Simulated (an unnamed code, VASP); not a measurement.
# BAs in VASP and in the unnamed code

```
B As
1.0
     0.01973    2.39187    2.39187
     2.39187    0.01973    2.39187
     2.41160    2.41160    0.00000
B As
1 1
Direct
  0.00067 0.00067 0.99933
  0.24933 0.24933 0.25067
```

Change from the starting cell: shear_xy strain +1.7%.

Alike in both runs: task single point; functional HSE06; k mesh 6 × 6 × 6; no spin polarisation.

|  | VASP | unnamed code |
| --- | --- | --- |
| version | VASP 6.6.1 | unnamed code |
| potentials or method | VASP PAW PBE potentials, release 64 (B, As) | plane waves, PAW |
| plane-wave cutoff (eV) | 520 | 420 |
| occupations | gaussian, width 0.01 eV | fixed |
| valence electrons in the cell | 8 | 18 |

The unnamed code gave:

- gap on the k mesh at the Fermi level (eV): 1.87
- pressure (GPa): -1.0
- largest component of the traceless stress (GPa): 2.61

Question: What did VASP give for the same quantities?

Answer: gap on the k mesh at the Fermi level (eV): 1.87; pressure (GPa): -1.1; largest component of the traceless stress (GPa): 2.61.

The two sets of potentials don't hold the same shells in valence. The unnamed code warned: «stress_exchange_threshold_loose».

Caveats: the PAW data sets were made with another functional, which shifts forces and pressure a little (VASP). A k mesh can miss the band edges.
